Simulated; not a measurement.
All numbers below come from DFT PBE, scalar-relativistic, plane waves, PAW. All cells share a 420 eV cutoff and Γ-centred k meshes spaced at most about 0.3 Å⁻¹ (about 0.25 or finer for metals, 2π included). No spin polarisation.

Temperature and zero-point effects are left out.

Compare these two cells of Cd₂P, each relaxed at this level.

A.

```cif
data_structure
_symmetry_space_group_name_H-M 'I4/mcm'
_symmetry_Int_Tables_number 140
_cell_length_a 7.0013
_cell_length_b 7.0013
_cell_length_c 5.1925
_cell_angle_alpha 90.000
_cell_angle_beta 90.000
_cell_angle_gamma 90.000
_cell_volume 254.53
loop_
_atom_site_label
_atom_site_type_symbol
_atom_site_symmetry_multiplicity
_atom_site_Wyckoff_symbol
_atom_site_fract_x
_atom_site_fract_y
_atom_site_fract_z
_atom_site_occupancy
Cd1 Cd 8 h 0.15017 0.65017 0.50000 1
P1 P 4 a 0.00000 0.00000 0.75000 1
```

B.

```cif
data_structure
_symmetry_space_group_name_H-M 'P4/nmm:1'
_symmetry_Int_Tables_number 129
_cell_length_a 4.4086
_cell_length_b 4.4086
_cell_length_c 6.9046
_cell_angle_alpha 90.000
_cell_angle_beta 90.000
_cell_angle_gamma 90.000
_cell_volume 134.19
loop_
_atom_site_label
_atom_site_type_symbol
_atom_site_symmetry_multiplicity
_atom_site_Wyckoff_symbol
_atom_site_fract_x
_atom_site_fract_y
_atom_site_fract_z
_atom_site_occupancy
Cd1 Cd 2 a 0.00000 0.00000 0.00000 1
Cd2 Cd 2 c 0.00000 0.50000 0.36342 1
P1 P 2 c 0.00000 0.50000 0.75379 1
```

Problem. Which form is favoured at zero pressure, and by what margin per atom?

Solution. B is lower, by 50 meV/atom. A has space group I4/mcm (No. 140), 21.2 Å³/atom and no gap on its mesh; B has space group P4/nmm (No. 129), 22.4 Å³/atom and no gap. Counting P atoms around Cd (those within 1.25 times the shortest such distance or 1.15 times the sum of covalent radii; a plus sign parts nearer from farther groups; the shortest distance is added where it is long for a bond; a slash parts the counts of unlike sites), A has Cd 4 from 3.0 Å and B has Cd 4/1+4. The lower one is the more open, so pressure narrows the difference. Even the lower one lies +0.17 eV/atom against the reference forms of the elements (uncorrected), so neither is stable at this level. Both come from invented guesses. The lowest form computed isn't among them: it has space group R-3m (No. 166), 23.0 Å³/atom and lies 84 meV/atom below the best shown.

Cells relaxed within their symmetry can be saddle points. Some types were kept out of the candidates beforehand, so the set may lack a known form.
